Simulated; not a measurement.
# Si₆Ru, before and after

The guess for Si₆Ru was made by a generator: random cell by space group and Wyckoff sites (P-62m, No. 189). Lengths were set from tabulated atomic sizes, so they are only a guess.

start.cif

```cif
data_structure
_symmetry_space_group_name_H-M 'P 1'
_symmetry_Int_Tables_number 1
_cell_length_a 4.6721
_cell_length_b 4.6721
_cell_length_c 6.2531
_cell_angle_alpha 90.000
_cell_angle_beta 90.000
_cell_angle_gamma 120.000
_cell_volume 118.21
loop_
_atom_site_label
_atom_site_type_symbol
_atom_site_fract_x
_atom_site_fract_y
_atom_site_fract_z
_atom_site_occupancy
Si1 Si 0.52772 0.00000 0.15781 1
Si2 Si 0.00000 0.52772 0.15781 1
Si3 Si 0.47228 0.47228 0.15781 1
Si4 Si 0.52772 0.00000 0.84219 1
Si5 Si 0.00000 0.52772 0.84219 1
Si6 Si 0.47228 0.47228 0.84219 1
Ru1 Ru 0.00000 0.00000 0.00000 1
```

Level of theory: DFT PBE, scalar-relativistic, plane waves, PAW. Cutoff 420 eV, Gaussian smearing, Γ-centred meshes. Cell and atoms relax first on a coarse mesh, the cell is then made exact in the group found at 0.06 to 0.08 Å, and last on a converged mesh; the steps can't lower the symmetry of their start. No spin polarisation.

end.cif

```cif
data_structure
_symmetry_space_group_name_H-M 'P 1'
_symmetry_Int_Tables_number 1
_cell_length_a 4.7257
_cell_length_b 4.7257
_cell_length_c 5.7013
_cell_angle_alpha 90.000
_cell_angle_beta 90.000
_cell_angle_gamma 120.000
_cell_volume 110.26
loop_
_atom_site_label
_atom_site_type_symbol
_atom_site_fract_x
_atom_site_fract_y
_atom_site_fract_z
_atom_site_occupancy
Si1 Si 0.63215 0.00000 0.28751 1
Si2 Si 0.00000 0.63215 0.28751 1
Si3 Si 0.36785 0.36785 0.28751 1
Si4 Si 0.63215 0.00000 0.71249 1
Si5 Si 0.00000 0.63215 0.71249 1
Si6 Si 0.36785 0.36785 0.71249 1
Ru1 Ru 0.00000 0.00000 0.00000 1
```

The symmetry stays P-62m (No. 189). The volume per atom shrinks by 6.7 %, from 16.9 to 15.8 Å³. The shortest distance goes from 1.97 Å (Si–Si) to 2.39 Å (Si–Ru). The end is written in a standard setting, so origin, axes and order of atoms can differ from the start's.

* Volume per atom: 15.75 Å³
* Density: 4.06 g/cm³
* Formation energy: +0.15 eV/atom
* Gap on the 6×6×6 mesh of the 7-atom cell: 0 eV (a metal)

Energies over the elements count from the elements' standard structures at the same level, with no fitted energy shifts. It can't be a ground state, since the elements alone are lower.

The last run used Gaussian smearing of 0.10 eV. Symmetry constrained the relaxation, so the result can be a saddle point. Another cell of the same search, in Pmm2, lies 163 meV/atom lower, so this cell isn't the stable form at this level.

Wall-clock times, where recorded: PBE single point (7 atoms), 29 s on one thread; PBE cell relaxation (3 runs, 7 to 14 atoms), 43 to 83 s each on 1 to 4 threads. They ran on AMD EPYC 7R43 (Zen 3). Launch command of the longest: `dft run input.yaml --threads 4 --pin off --max-ram 10240MiB --backend cpu --events-out ev --progress --plain --runs-dir out`. This isn't a like-for-like benchmark. The hosts were shared, and the program was a development build.
